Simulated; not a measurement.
An input:

```yaml
crystal:
  lattice:
    - [0.0, 1.8057818448, 1.8057818448]
    - [1.8057818448, 0.0, 1.8057818448]
    - [1.8057818448, 1.8057818448, 0.0]
  atoms:
    - { symbol: Fe, position: [0.0, 0.0, 0.0] }
hamiltonian:
  xc: r2scan
  pseudopotentials:
    kind: paw
    paw:
      Fe: "pseudopotentials/Fe.paw"
basis:
  ecutwfc: 500
  fft_grid_basis: typed
kpoints:
  mp_grid: { grid: [15, 15, 15], shift: [0, 0, 0] }
magnetization:
  spin_polarized: false
scf:
  occupations: { method: fermi_dirac, width: 0.1 }
relax:
  max_steps: 60
  f_tol: 0.01
  cell: {}
```

and its output:

```
Engine: dft, x86_64-unknown-linux-gnu
Pseudopotentials: kind: paw
Pseudopotential: Fe, paw, valence charge 16, recommended cutoff 500 eV (meta_gga) 
Functional definition: r2SCAN
  parameter k0 = 0.174
  parameter k1 = 0.065
  parameter a1 = 4.9479
  exchange = r2scan_x(k0 = k0, k1 = k1, a1 = a1)
  correlation = r2scan_c
Crystal: 1 atoms, lattice volume = 11.777 Å³
Basis set: ecut = 500 eV, 307 PW (Γ), exchange–correlation on 80×80×80 points (64 copies of the dense FFT grid, shifted against one another)
Bands: 12, of which v1, the nominal top of the filled ones, is band 8 counted from 1 (7 counted from 0)
Symmetry: 48 space group operations
Space group: Fm-3m (ITA 225), of the structure as read, at distance tolerance 2.3e-5 Å
k-points: 120 of 3375
Non-local potential: Fe, projectors of the file, l = 0: 3, l = 1: 2, l = 2: 3, l = 3: 1
PAW form: soft (Blöchl's): semilocal exchange-correlation on the pseudo side does not see the compensation charge
PAW frozen core: Fe, regenerated for the run's functional (the file was generated under x = pbe(κ = 0.804, μ = 0.2195149727645171), c = pbe(β = 0.06672455060314922))
PAW one-centre angular grid: Fe, 590 points (default); XC on 160 Gauss nodes
Initial density: superposition of atomic densities (neutral atoms: chi_scale 0, normalization atom), corrected by the library's trained network
Initial wavefunctions: pseudopotential atomic-orbital guess
Functional: x = r2scan, c = r2scan; τ floored in thin density (d = 2e-4 eV/Å³)
SCF iter   1: F=—  HF=-4484.895794 eV  |F-HF|=—  |Δ(HF+E_count)|=         —  Δρ=5.88e-3  dr2=2.59e-3  dr2_τ=2.34e-2  ethr=1.77e-3  ⟨swp⟩=4.8  Hψ=7320  notcnv=0
SCF iter   2: F=—  HF=-4484.934278 eV  |F-HF|=—  |Δ(HF+E_count)|=   3.85e-2  Δρ=1.50e-2  dr2=1.65e-2  dr2_τ=8.80e-5  ethr=1.62e-5  ⟨swp⟩=2.0  Hψ=3771  notcnv=0
SCF iter   3: F=—  HF=-4484.931250 eV  |F-HF|=—  |Δ(HF+E_count)|=   3.03e-3  Δρ=1.94e-3  dr2=2.03e-4  dr2_τ=2.74e-5  ethr=1.62e-5  ⟨swp⟩=2.0  Hψ=2725  notcnv=0
SCF iter   4: F=—  HF=-4484.931389 eV  |F-HF|=—  |Δ(HF+E_count)|=   1.39e-4  Δρ=1.37e-3  dr2=1.48e-4  dr2_τ=1.23e-6  ethr=1.27e-6  ⟨swp⟩=2.0  Hψ=2247  notcnv=0
SCF iter   5: F=—  HF=-4484.931361 eV  |F-HF|=—  |Δ(HF+E_count)|=   2.86e-5  Δρ=4.13e-5  dr2=7.75e-8  dr2_τ=1.84e-8  ethr=9.23e-7  ⟨swp⟩=2.5  Hψ=1957  notcnv=0
SCF iter   6: F=—  HF=-4484.931343 eV  |F-HF|=—  |Δ(HF+E_count)|=   1.77e-5  Δρ=5.09e-5  dr2=1.76e-7  dr2_τ=3.38e-9  ethr=4.85e-10  ⟨swp⟩=2.1  Hψ=2556  notcnv=0
SCF iter   7: F=-4484.931343 eV  HF=-4484.931343 eV  |F-HF|=1.23e-9  |Δ(HF+E_count)|=   1.99e-8  Δρ=5.33e-6  dr2=1.59e-9  dr2_τ=3.87e-10  ethr=4.85e-10  ⟨swp⟩=2.8  Hψ=5504  notcnv=0
...
SCF iter   3: F=-4485.175891 eV  HF=-4485.175891 eV  |F-HF|=1.94e-8  |Δ(HF+E_count)|=   3.54e-7  Δρ=2.48e-5  dr2=2.75e-8  dr2_τ=2.00e-10  ethr=2.25e-10  ⟨swp⟩=3.9  Hψ=6242  notcnv=0
SCF 7 converged in 3 iterations: F = -4485.175891 eV  dr2 = 2.75e-8
relax step   7: F+E_penalty+E_count = -4485.17589134 eV  Δ(F+E_penalty+E_count) = -5.063e-6 eV  max|allowed force component| = 0.000e0 eV/Å  Δτ_max = 0.0000 Å  P = +0.002 GPa  Ω = 9.935 Å³  energy of the carried Pulay correction = +3.674e-6 eV  (3 SCF iters, dr2 threshold 3.60e-8 eV, accepted)
iter 1 solved again at ethr=2.95e-9 eV; its pass at ethr=3.10e-3 eV (dr2=4.71e-7 eV) is discarded
SCF iter   1: F=—  HF=-4485.175887 eV  |F-HF|=—  |Δ(HF+E_count)|=         —  Δρ=2.33e-5  dr2=2.45e-8  dr2_τ=2.02e-10  ethr=2.95e-9  ⟨swp⟩=3.5  Hψ=12307  notcnv=0
SCF iter   2: F=—  HF=-4485.175887 eV  |F-HF|=—  |Δ(HF+E_count)|=   2.87e-8  Δρ=1.57e-5  dr2=1.64e-8  dr2_τ=2.72e-10  ethr=1.53e-10  ⟨swp⟩=2.0  Hψ=2341  notcnv=0
SCF iter   3: F=—  HF=-4485.175887 eV  |F-HF|=—  |Δ(HF+E_count)|=   3.57e-9  Δρ=4.50e-6  dr2=6.73e-10  dr2_τ=3.01e-11  ethr=1.03e-10  ⟨swp⟩=2.6  Hψ=2336  notcnv=0
SCF iter   4: F=—  HF=-4485.175887 eV  |F-HF|=—  |Δ(HF+E_count)|=   1.96e-9  Δρ=2.49e-6  dr2=3.20e-10  dr2_τ=5.00e-12  ethr=4.21e-12  ⟨swp⟩=2.0  Hψ=2507  notcnv=0
SCF iter   5: F=-4485.175887 eV  HF=-4485.175887 eV  |F-HF|=5.46e-12  |Δ(HF+E_count)|=  1.07e-10  Δρ=3.79e-7  dr2=8.53e-12  dr2_τ=1.77e-13  ethr=1.00e-12  ⟨swp⟩=4.8  Hψ=7051  notcnv=0
SCF 8 converged in 5 iterations: F = -4485.175887 eV  dr2 = 8.53e-12
relax step   8: F+E_penalty+E_count = -4485.17588677 eV  Δ(F+E_penalty+E_count) = +4.575e-6 eV  max|allowed force component| = 0.000e0 eV/Å  Δτ_max = 0.0000 Å  P = +0.000 GPa  Ω = 9.935 Å³  stress off target by 6.09e-5 GPa  SCF on the basis re-selected at this cell (its energy is not comparable with the rows above)  (5 SCF iters)
basis re-selected at this cell: Δ(F+E_penalty+E_count) = +4.575e-6 eV, ΔP = -0.002 GPa vs the last step (what re-selecting the basis moved, of the pressure what is left beyond the Pulay correction that the steps carried, after the strain that the cell walked since its last selection, with what the two solves' SCF thresholds leave and, on support functions, any second-order correction that the steps lacked; it is no measure of the basis error at this ecutwfc). This SCF's stress stands 6.09e-5 GPa from its target on what of the cell is left free (relax.cell.stress_tol is 5.00e-2 GPa) and its largest allowed force component is 0.00e0 eV/Å (relax.f_tol is 1.00e-2 eV/Å): within both
SCF converged after 5 iterations
Free energy (F): -4485.175887 eV
Harris-Foulkes:  -4485.175887 eV  (|F-HF|=5.46e-12)
Internal energy: -4485.126615 eV  (E = F + TS)
E sigma→0 (E₀):  -4485.151251 eV
Entropy (-TS):   -0.049272 eV (-49.272 meV/atom)
Fermi energy:    21.482555 eV
--- Per-component energies (eV) ---
  E_band       = -188.730372
  E_kinetic    = 356.180896
  E_local      = -1894.441971  (includes V_loc(G=0)·N_el)
  E_nonlocal   = 215.511154
  E_hartree    = 804.220158
  E_xc         = -115.172131
  E_vxc        = -171.190354  (∫ρ·V_xc dr)
  E_paw        = -1374.794856  (= ΣΔE_a)
  E_vpaw       = -315.632278  (= ΣTr[D̂ρ^β])
  E_aug_tail   = 0.000282  (compensation charges beyond the density's cutoff)
  E_vtau       = 12.401754  (kinetic-family band-sum trace: ∫τ·v_τ [+ j·A + Jᵃ·Aᵃ] dr)
  E_ewald      = -2476.340672
  E_core_change = -0.289475  (= ΣΔE_core)
  E_smearing   = -0.049272  (= −TS)
  E_closure    = 0.000000  (closes the sum)
  Σ components = -4485.175887   (vs F -4485.175887, Δ=0.00e0)
--- Forces (eV/Å), atoms counted from 1 ---
  atom   1  Fe    -0.00000000    -0.00000000     0.00000000
  max |Σ_I F_I| component: 1.64e-31 eV/Å
--- Stress (GPa, compression-positive) ---
        0.000061       0.000000      -0.000000
        0.000000       0.000061       0.000000
       -0.000000       0.000000       0.000061
  P = ⅓ Tr σ = 0.0001 GPa (0.001 kbar)
--- Relaxed structure (6 steps of the walk, 6 accepted, 2 SCFs on fresh bases) ---
  F+E_penalty+E_count = -4485.17588677 eV   max|allowed force component| = 0.000e0 eV/Å   (the final SCF, on the basis selected at the relaxed cell)
  cell:  # Å, volume = 9.9351 Å³
    - [-2.3323270770607027e-33, 1.706269620809324, 1.706269620809324]
    - [1.706269620809324, -1.8633933312767598e-33, 1.706269620809324]
    - [1.706269620809324, 1.706269620809324, -1.1225741509973094e-34]
  atoms:
    - { symbol: Fe, position: [0.0, 0.0, 0.0] }
```

Launched by

```sh
dft run input.yaml --threads 1 --pin off --max-ram 3584MiB --backend cpu --events-out ev --progress --plain --runs-dir out
```

On 1 thread of Intel(R) Xeon(R) Platinum 8259CL CPU @ 2.50GHz (Skylake/Cascade Lake) (shared host) this took about 25 s of wall time and 24 s of CPU time.
